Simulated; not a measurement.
Below is a relaxed structure of Al2P. The cell was found from a structure generator's guess, not taken from experiment.

Level of theory: DFT PBE, scalar-relativistic, plane waves, PAW. Cutoff 420 eV, Γ-centred mesh, Gaussian smearing, no spin polarisation.

```yaml
crystal:
  lattice:
    - [3.97236, 0.00000, 0.00000]
    - [1.66635, 5.47075, 0.00000]
    - [0.13720, 2.79188, 5.15359]
  atoms:
    - { symbol: Al, position: [0.15392, 0.64809, 0.06916] }
    - { symbol: Al, position: [0.65541, 0.25546, 0.45979] }
    - { symbol: Al, position: [0.34459, 0.74454, 0.54021] }
    - { symbol: Al, position: [0.84608, 0.35191, 0.93084] }
    - { symbol: P, position: [0.78827, 0.91967, 0.27309] }
    - { symbol: P, position: [0.21173, 0.08033, 0.72691] }
```

The zero of energy is the elements' standard structures at the same level; no fitted shifts are applied. The references include black phosphorus.

Question: Find its symmetry and describe it.

Answer: P-1 (No. 2). Conventional cell: a = 3.972 Å, b = 5.719 Å, c = 5.863 Å, α = 62.5°, β = 88.7°, γ = 73.1°. Al on its first site has 2 P at 2.43–2.50 Å and 2 Al at 2.67–2.75 Å; Al on its second site is surrounded by 3 P at 2.40–2.55 Å and 1 Al at 2.67 Å; around P lie 5 Al at 2.40–2.55 Å.

Question: What is its formation energy per atom?

Answer: −0.15 eV/atom. It lies below the elements, which doesn't yet make it stable against other compounds or structures.

Question: Is it a metal?

Answer: Yes, bands cross the Fermi level on the 10×8×8 mesh.

Question: From what recipe could a structure generator have reached it?

Answer: One such recipe: 4-, 5-connected net, elements by coordination (P-1, No. 2). Other recipes can lead to the same cell.

The last run used a 10×8×8 mesh (in the run's order of axes) for its 6-atom cell and Gaussian smearing of 0.10 eV. The reference form of P is held partly by dispersion forces, which this level lacks. A structure relaxed within its symmetry needn't be a true minimum.

Wall time of the runs with 6 atoms in the input, where recorded: PBE single point, 3.8 s; PBE cell relaxation (2 runs), 2.6 to 3 min each. They ran on one thread of Arm Neoverse V2. Launch command: `dft run input.yaml --threads 1 --pin off --max-ram 2560MiB --backend cpu --events-out ev --progress --plain --runs-dir out`. This isn't a like-for-like benchmark. The hosts were shared with other jobs. The program was a development build.
